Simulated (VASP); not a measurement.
Write the native input for VASP 6.6.1 that does the following.

```yaml
Task: work function
Functional: PBE
Potentials_or_basis: VASP PAW PBE potentials, release 64 (Ca_sv, O)
Cutoff: 520 eV
k_mesh: 8 × 8 × 1
Occupations: gaussian, width 0.03 eV
Spin: no spin polarisation
Dipole_correction: yes
Further_INCAR_settings: ALGO = Normal; EDIFF = 1e-06
```

The structure of CaO lies in POSCAR:

```
CaO                                     
1.0
    3.4209260200      0.0000000000      0.0000000000
    0.0000000000      3.4209260200      0.0000000000
    0.0000000000      0.0000000000     21.2568800000
  Ca              O             
     4     4
Direct
     0.0000000000000000    0.0000000000000000    0.3307735501981627
     0.5000000000000000    0.5000000000000000    0.4429383019915980
     0.0000000000000000    0.0000000000000000    0.5570616980084020
     0.5000000000000000    0.5000000000000000    0.6692264498018372
     0.5000000000000000    0.5000000000000000    0.3316279297846386
     0.0000000000000000    0.0000000000000000    0.4423665328486870
     0.5000000000000000    0.5000000000000000    0.5576334671513131
     0.0000000000000000    0.0000000000000000    0.6683720702153614
```

The cell was built by a generator and needn't be a form met in nature.

These files were run (other wordings do the same):

INCAR

```
SYSTEM = CaO
PREC     = Accurate       ! precision mode
ENCUT    = 520            ! plane-wave cutoff, eV
EDIFF    = 1E-6           ! SCF threshold, eV
ISMEAR   = 0              ! smearing method
SIGMA    = 0.03           ! smearing width, eV
LREAL    = .FALSE.        ! projectors in reciprocal space
LASPH    = .TRUE.         ! aspherical terms in the spheres
NELM     = 80             ! most SCF steps
ALGO     = Normal         ! electronic algorithm
ISIF     = 2              ! what is computed and relaxed
LWAVE    = .FALSE.        ! write WAVECAR
LCHARG   = .TRUE.         ! write CHGCAR
LDIPOL   = .TRUE.       
IDIPOL   = 3            
DIPOL    = 0.5 0.5 0.500
GGA      = PE             ! functional
LVHAR    = .TRUE.       
LVACPOTAV= .TRUE.       
KPAR     = 2
```

KPOINTS

```
Automatic mesh
0
G
  8 8 1
  0 0 0
```

Potentials or basis: VASP PAW PBE potentials, release 64 (Ca_sv, O).

Run with:

```sh
$ cat potpaw_PBE.64/Ca_sv/POTCAR potpaw_PBE.64/O/POTCAR > POTCAR
$ mpirun -np 2 vasp_std > vasp.out
```

It gave:

```
Largest force                          : 0.003 eV/Å
Band gap on the k mesh                 : 2.87 eV, direct
Ionisation potential of the upper face : 4.04 eV
```

Run time: 2.5 min on 2 MPI ranks on Intel(R) Xeon(R) Platinum 8259CL CPU @ 2.50GHz (Skylake/Cascade Lake), with other jobs on the host, peak memory 0.39 GiB a rank.
